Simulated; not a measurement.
Computed with DFT PBE, scalar-relativistic, plane waves, PAW. All cells share a 420 eV cutoff and Γ-centred k meshes spaced at most about 0.3 Å⁻¹ (about 0.25 or finer for metals, 2π included). No spin polarisation.

Temperature and zero-point effects are left out.

Compare these two cells of Al4Ni3Pt, each relaxed at this level.

A.

```
Al Ni Pt
1.0
    -2.95378    2.95378    2.95378
     2.95378   -2.95378    2.95378
     2.95378    2.95378   -2.95378
Al Ni Pt
4 3 1
Direct
  0.00000 0.50000 0.00000
  0.50000 0.50000 0.50000
  0.00000 0.00000 0.50000
  0.50000 0.00000 0.00000
  0.50000 0.00000 0.50000
  0.50000 0.50000 0.00000
  0.00000 0.50000 0.50000
  0.00000 0.00000 0.00000
```

B.

```
Al Ni Pt
1.0
     4.14618    0.00000    0.00000
     0.00000    4.14618    0.00000
     0.00000    0.00000    5.96555
Al Ni Pt
4 3 1
Direct
  0.00000 0.50000 0.26183
  0.00000 0.50000 0.73817
  0.50000 0.00000 0.26183
  0.50000 0.00000 0.73817
  0.00000 0.00000 0.50000
  0.50000 0.50000 0.00000
  0.50000 0.50000 0.50000
  0.00000 0.00000 0.00000
```

Question: Which form is favoured at zero pressure, and by what margin per atom?

Answer: B is lower, by 17 meV/atom. A has space group Im-3m (No. 229), 12.9 Å³/atom and no gap on its mesh; B has space group P4/mmm (No. 123), 12.8 Å³/atom and no gap. Counting all near atoms (those within 1.25 times the shortest distance at each site; a plus sign parts nearer from farther groups), A has Al 8+6, Ni 8+6, Pt 8+6 and B has Al 14, Ni 8+6, Pt 8+6. Both come from invented guesses. Shaken at random and relaxed again, B came back.

The k mesh leaves some 4 meV/atom of noise in the energy of each metallic cell. These runs have no spin–orbit coupling, which can matter for Pt. Cells without such a test can be saddle points.
